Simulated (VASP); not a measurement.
Write the native input for VASP 6.6.1 that does the following.

```yaml
Task: single point
Functional: PBE
Dispersion: D3(BJ)
Potentials_or_basis: VASP PAW PBE potentials, release 64 (Zn, O)
Cutoff: 520 eV
k_mesh: 9 × 9 × 1
Occupations: gaussian, width 0.05 eV
Spin: no spin polarisation
Dipole_correction: yes
Further_INCAR_settings: ALGO = Normal; EDIFF = 1e-06; NBANDS = 26
```

The structure of ZnO lies in POSCAR:

```
ZnO
1.0
    3.2707357444      0.0000000000      0.0000000000
   -1.6353678722      2.8325402437      0.0000000000
    0.0000000000      0.0000000000     17.5000000000
Zn O
2 2
Direct
    0.3333333333      0.6666666667      0.2571428571
    0.5000000000      1.0000000000      0.4771428571
    0.6666666667      0.3333333333      0.2571428571
    0.1666666667      1.3333333333      0.4771428571
```

The cell was built by a generator and needn't be a form met in nature.

The cell isn't the ideal one: upper layer slid by (1/6, 2/6) of the cell.

One way to write it, as run:

INCAR

```
SYSTEM = ZnO
ALGO = Normal ; DIPOL = 0.5 0.5 0.367
EDIFF = 1E-6 ; ENCUT = 520
GGA = PE ; IDIPOL = 3
ISIF = 2 ; ISMEAR = 0
IVDW = 12 ; LASPH = .TRUE.
LCHARG = .FALSE. ; LDIPOL = .TRUE.
LREAL = .FALSE. ; LWAVE = .FALSE.
NBANDS = 26 ; NELM = 100
PREC = Accurate ; SIGMA = 0.05
```

KPOINTS

```
k-points
0
G
  9 9 1
  0 0 0
```

Potentials or basis: VASP PAW PBE potentials, release 64 (Zn, O).

Launch:

```console
$ cat potpaw_PBE.64/Zn/POTCAR potpaw_PBE.64/O/POTCAR > POTCAR
$ mpirun -np 1 vasp_std > vasp.out
```

It gave:

```json
{"Largest force": "0.095 eV/Å", "Band gap on the k mesh": "1.30 eV, direct", "Dispersion energy per atom": "-0.110 eV"}
```

Wall time 100 s on 1 thread of Intel(R) Xeon(R) Platinum 8488C (Sapphire Rapids), with other jobs on the host, peak memory 0.32 GiB.
